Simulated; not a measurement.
input.yaml

```yaml
crystal:
  lattice:
    - [0.0, 1.8628918757, 1.8628918757]
    - [1.8628918757, 0.0, 1.8628918757]
    - [1.8628918757, 1.8628918757, 0.0]
  atoms:
    - { symbol: Ir, position: [0.0, 0.0, 0.0] }
hamiltonian:
  xc: rpbe
  pseudopotentials:
    kind: paw
    paw:
      Ir: "pseudopotentials/Ir.paw"
basis:
  ecutwfc: 420
  fft_grid_basis: typed
kpoints:
  mp_grid: { grid: [23, 23, 23], shift: [0, 0, 0] }
magnetization:
  spin_polarized: false
scf:
  occupations: { method: fermi_dirac, width: 0.1 }
output:
  stress: true
```

Terminal output

```
Engine: dft, x86_64-unknown-linux-gnu
Pseudopotentials: kind: paw
Pseudopotential: Ir, paw, valence charge 17, recommended cutoff 420 eV (normal) 
Functional definition: RPBE
  parameter kappa = 0.804
  parameter beta = 0.06672455060314922
  exchange = rpbe_x(kappa = kappa, mu = beta*pi^2/3)
  correlation = pbe_c(beta = beta)
Crystal: 1 atoms, lattice volume = 12.930 Å³
Basis set: ecut = 420 eV, 259 PW (Γ)
Bands: 13, of which v1, the nominal top of the filled ones, is band 9 counted from 1 (8 counted from 0)
Symmetry: 48 space group operations
Space group: Fm-3m (ITA 225), of the structure as read, at distance tolerance 2.3e-5 Å
k-points: 364 of 12167
Non-local potential: Ir, projectors of the file, l = 0: 3, l = 1: 2, l = 2: 2, l = 3: 1
PAW form: soft (Blöchl's): semilocal exchange-correlation on the pseudo side does not see the compensation charge
PAW frozen core: Ir, regenerated for the run's functional, and the local potential with it (the file was generated under x = pbe(κ = 0.804, μ = 0.2195149727645171), c = pbe(β = 0.06672455060314922))
PAW one-centre angular grid: Ir, 590 points (default); XC on 64 Gauss nodes
Initial density: superposition of atomic densities (neutral atoms: chi_scale 0, normalization atom), corrected by the library's trained network
Initial wavefunctions: pseudopotential atomic-orbital guess
Functional: x = rpbe, c = pbe(β = 0.06672455060314922)
SCF iter   1: F=—  HF=-11948.490910 eV  |F-HF|=—  |Δ(HF+E_count)|=         —  Δρ=5.37e-3  dr2=1.21e-3  ethr=1.77e-3  ⟨swp⟩=5.0  Hψ=24060  notcnv=0
SCF iter   2: F=—  HF=-11948.490742 eV  |F-HF|=—  |Δ(HF+E_count)|=   1.67e-4  Δρ=2.49e-3  dr2=1.49e-4  ethr=7.13e-6  ⟨swp⟩=2.1  Hψ=8923  notcnv=0
SCF iter   3: F=—  HF=-11948.490857 eV  |F-HF|=—  |Δ(HF+E_count)|=   1.15e-4  Δρ=9.16e-4  dr2=2.13e-5  ethr=8.77e-7  ⟨swp⟩=2.7  Hψ=6490  notcnv=0
SCF iter   4: F=—  HF=-11948.490880 eV  |F-HF|=—  |Δ(HF+E_count)|=   2.28e-5  Δρ=8.10e-5  dr2=2.34e-7  ethr=1.25e-7  ⟨swp⟩=2.2  Hψ=6531  notcnv=0
iter 5 did not close the SCF: its close was put off for the readings that it lacked (scf_convergence_deferred on its scf_iter line)
SCF iter   5: F=-11948.490880 eV  HF=-11948.490880 eV  |F-HF|=2.73e-9  |Δ(HF+E_count)|=   2.80e-7  Δρ=8.09e-6  dr2=5.04e-9  ethr=1.38e-9  ⟨swp⟩=2.3  Hψ=7130  notcnv=0
SCF iter   6: F=-11948.490880 eV  HF=-11948.490880 eV  |F-HF|=1.42e-10  |Δ(HF+E_count)|=   1.05e-9  Δρ=1.84e-6  dr2=2.59e-10  ethr=2.96e-11  ⟨swp⟩=1.8  Hψ=13808  notcnv=0
SCF 1 converged in 6 iterations: F = -11948.490880 eV  dr2 = 2.59e-10
SCF converged after 6 iterations
Free energy (F): -11948.490880 eV
Harris-Foulkes:  -11948.490880 eV  (|F-HF|=1.42e-10)
Internal energy: -11948.467376 eV  (E = F + TS)
E sigma→0 (E₀):  -11948.479128 eV
Entropy (-TS):   -0.023504 eV (-23.504 meV/atom)
Fermi energy:    28.922589 eV
--- Per-component energies (eV) ---
  E_band       = -36.705293
  E_kinetic    = 628.375773
  E_local      = -959.346522  (includes V_loc(G=0)·N_el)
  E_nonlocal   = 72.187941
  E_hartree    = 378.205615
  E_xc         = -270.161839
  E_vxc        = -302.706203  (∫ρ·V_xc dr)
  E_paw        = -9237.176274  (= ΣΔE_a)
  E_vpaw       = -231.628093  (= ΣTr[D̂ρ^β])
  E_aug_tail   = 0.000074  (compensation charges beyond the density's cutoff)
  E_ewald      = -2560.520622
  E_core_change = -0.031522  (= ΣΔE_core)
  E_smearing   = -0.023504  (= −TS)
  E_closure    = -0.000000  (closes the sum)
  Σ components = -11948.490880   (vs F -11948.490880, Δ=0.00e0)
--- Stress (GPa, compression-positive) ---
       58.036100      -0.000000       0.000000
       -0.000000      58.036100       0.000000
        0.000000      -0.000000      58.036100
  P = ⅓ Tr σ = 58.0361 GPa (580.361 kbar)
```

Cost: a run of the RPBE equation of state behind this took 0.6 s on 4 threads (processor not recorded). The program was a development build.
